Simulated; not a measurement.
# CrAs: projected DOS by orbital

```xyz
2
Lattice="0.0000 2.8219 2.8219 2.8219 0.0000 2.8219 2.8219 2.8219 0.0000" Properties=species:S:1:pos:R:3 pbc="T T T"
Cr    0.0000    0.0000    0.0000
As    1.4110    1.4110    1.4110
```

Atom numbers follow the list: Cr1, As2.

The cell was built from the zincblende type and relaxed in the same program, and has space group F-43m; it needn't be a known or the stable phase.

Other magnetic orders may lie lower; this is the state that the run reached.

These are results of DFT, PBE, all-electron LAPW, scalar-relativistic, not measurements.

Sampling and basis: a Γ-centred 10×10×10 k mesh, Fermi–Dirac smearing of 0.05 eV, basis error target 0.25 meV/atom, spin-polarised from start moments Cr1 3 μB, ending with a cell moment of 3.00 μB.

States per eV for one atom of each kind, in 0.4 eV bins named by their centres, from the Fermi level, projected on a minimal set of Löwdin-orthogonalised atomic shells; orbitals are real harmonics on the Cartesian axes, equal curves share a column, and empty bins are left out, as is all above 3.3 eV, near the top of the computed bands.

Cr1 3d:

```
# E all all_up all_dn dz2_up=dx2-y2_up dz2_dn=dx2-y2_dn dxz_up=dyz_up=dxy_up dxz_dn=dyz_dn=dxy_dn
-11.1 0.01 0.00 0.01 0.00 0.00 0.00 0.00
-10.7 0.08 0.03 0.05 0.00 0.00 0.01 0.02
-10.3 0.21 0.12 0.10 0.00 0.00 0.04 0.03
-9.9 0.04 0.04 0.00 0.00 0.00 0.01 0.00
-4.3 0.13 0.13 0.00 0.04 0.00 0.01 0.00
-3.9 0.49 0.45 0.04 0.10 0.01 0.08 0.01
-3.5 0.34 0.14 0.20 0.01 0.05 0.04 0.03
-3.1 0.75 0.68 0.07 0.11 0.01 0.15 0.02
-2.7 1.73 1.62 0.11 0.16 0.02 0.43 0.02
-2.3 0.64 0.45 0.19 0.04 0.03 0.12 0.04
-1.9 0.74 0.01 0.72 0.00 0.04 0.00 0.21
-1.5 3.66 3.24 0.42 1.02 0.05 0.40 0.11
-1.1 1.73 1.73 0.00 0.61 0.00 0.17 0.00
-0.7 0.91 0.91 0.00 0.14 0.00 0.21 0.00
-0.3 0.55 0.55 0.00 0.04 0.00 0.16 0.00
0.1 0.52 0.51 0.01 0.04 0.00 0.14 0.00
0.5 1.18 0.49 0.69 0.06 0.03 0.13 0.21
0.9 1.18 0.38 0.79 0.04 0.14 0.10 0.17
1.3 2.46 0.30 2.16 0.03 0.57 0.08 0.34
1.7 2.71 0.24 2.47 0.02 0.89 0.07 0.23
2.1 0.96 0.14 0.82 0.01 0.12 0.04 0.19
2.5 1.11 0.09 1.02 0.00 0.13 0.03 0.25
2.9 1.08 0.05 1.03 0.00 0.19 0.02 0.22
```

As2 4p:

```
# E all all_up all_dn pz_up=px_up=py_up pz_dn=px_dn=py_dn
-11.1 0.01 0.00 0.01 0.00 0.00
-10.7 0.02 0.01 0.01 0.00 0.00
-10.3 0.02 0.01 0.01 0.00 0.00
-4.3 0.35 0.35 0.00 0.12 0.00
-3.9 1.38 1.00 0.38 0.33 0.13
-3.5 1.27 0.14 1.13 0.05 0.38
-3.1 0.83 0.63 0.20 0.21 0.07
-2.7 1.44 0.98 0.46 0.33 0.15
-2.3 1.07 0.46 0.61 0.15 0.20
-1.9 1.52 0.00 1.52 0.00 0.51
-1.5 1.06 0.08 0.99 0.03 0.33
-1.1 0.05 0.05 0.00 0.02 0.00
-0.7 0.18 0.18 0.00 0.06 0.00
-0.3 0.16 0.16 0.00 0.05 0.00
0.1 0.27 0.27 0.00 0.09 0.00
0.5 0.42 0.41 0.02 0.14 0.01
0.9 0.45 0.43 0.03 0.14 0.01
1.3 0.46 0.42 0.05 0.14 0.02
1.7 0.48 0.41 0.07 0.14 0.02
2.1 0.37 0.27 0.10 0.09 0.03
2.5 0.38 0.17 0.21 0.06 0.07
2.9 0.46 0.11 0.35 0.04 0.12
```

Cr1 4s:

```
# E all all_up all_dn
-11.5 0.04 0.01 0.03
-11.1 0.17 0.08 0.09
-10.7 0.24 0.11 0.12
-10.3 0.17 0.12 0.05
-9.9 0.01 0.01 0.00
-4.3 0.07 0.07 0.00
-3.9 0.23 0.18 0.05
-3.5 0.17 0.02 0.15
-3.1 0.09 0.06 0.02
-2.7 0.07 0.02 0.05
-2.3 0.04 0.00 0.03
-1.9 0.01 0.00 0.01
-1.5 0.02 0.02 0.00
-1.1 0.02 0.02 0.00
-0.7 0.06 0.06 0.00
-0.3 0.02 0.02 0.00
0.1 0.01 0.01 0.00
0.5 0.02 0.01 0.01
0.9 0.02 0.01 0.01
1.3 0.05 0.01 0.04
1.7 0.05 0.01 0.04
2.1 0.02 0.01 0.01
2.5 0.01 0.01 0.01
2.9 0.01 0.00 0.01
```

As2 4s:

```
# E all all_up all_dn
-11.5 0.07 0.02 0.05
-11.1 0.36 0.14 0.22
-10.7 1.04 0.36 0.69
-10.3 2.12 1.07 1.06
-9.9 0.35 0.35 0.00
-4.3 0.01 0.01 0.00
-3.9 0.03 0.03 0.01
-3.5 0.03 0.01 0.02
-3.1 0.01 0.00 0.01
-2.7 0.01 0.00 0.01
-1.5 0.01 0.01 0.00
-0.7 0.04 0.04 0.00
-0.3 0.05 0.05 0.00
0.1 0.04 0.04 0.00
0.5 0.04 0.03 0.01
0.9 0.03 0.03 0.00
1.3 0.03 0.02 0.01
1.7 0.03 0.02 0.02
2.1 0.04 0.01 0.03
2.5 0.05 0.01 0.04
2.9 0.03 0.00 0.03
```

Run time: the run behind this (2 atoms in its input) needed 74 s of wall time on one thread (processor not recorded). Launch command: `dft run input.yaml --threads 1 --pin off --max-ram 3072MiB --backend cpu --events-out ev --progress --plain --runs-dir out`. The program was a development build.
